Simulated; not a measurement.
Level of theory: DFT PBE, scalar-relativistic, plane waves, PAW. Settings: cutoff 420 eV, Γ-centred meshes spaced at most about 0.3 Å⁻¹, and about 0.25 Å⁻¹ or finer for metals (2π included), Gaussian smearing. No spin polarisation.

These are static total energies at zero pressure.

Question: Order these relaxed structures of In2GeO3 by energy, lowest first, with the energy over the lowest of them.
A. Space group P-3m1 (No. 164), trigonal, a = 3.305 Å, c = 10.491 Å. In is surrounded by 3 O at 2.11 Å and 3 O at 2.43 Å; Ge has 6 Ge at 3.31 Å and 6 O at 3.43 Å; O on a site of symmetry 3m has 3 In at 2.11 Å, 3 O at 3.06 Å, 6 O at 3.31 Å and 3 Ge at 3.43 Å; O on a site of symmetry -3m is surrounded by 6 In at 2.43 Å.
B. Space group P-4m2 (No. 115), tetragonal, a = 3.215 Å, c = 8.041 Å. In has 5 O at 2.28–2.33 Å; around Ge lie 4 O at 2.27 Å; around O on a site of symmetry 2mm lie 5 In at 2.28–2.33 Å; O on a site of symmetry -4m2 has 4 Ge at 2.27 Å.

Answer: A (0 meV/atom), B (132 meV/atom). Counting O atoms around Ge and In (those within 1.25 times the shortest such distance or 1.15 times the sum of covalent radii; a plus sign parts nearer from farther groups; the shortest distance is added where it is long for a bond): A has In 3+3, Ge 6 from 3.4 Å; B has In 5, Ge 4 from 2.3 Å. Both come from invented guesses.

No dispersion correction is applied, so the spacing and binding between layers, chains or molecules are poorly described (P-3m1), and this can change margins and order among such cells. Cells relaxed within their symmetry can be saddle points. Some types were kept out of the candidates beforehand, so the set may lack a known form.
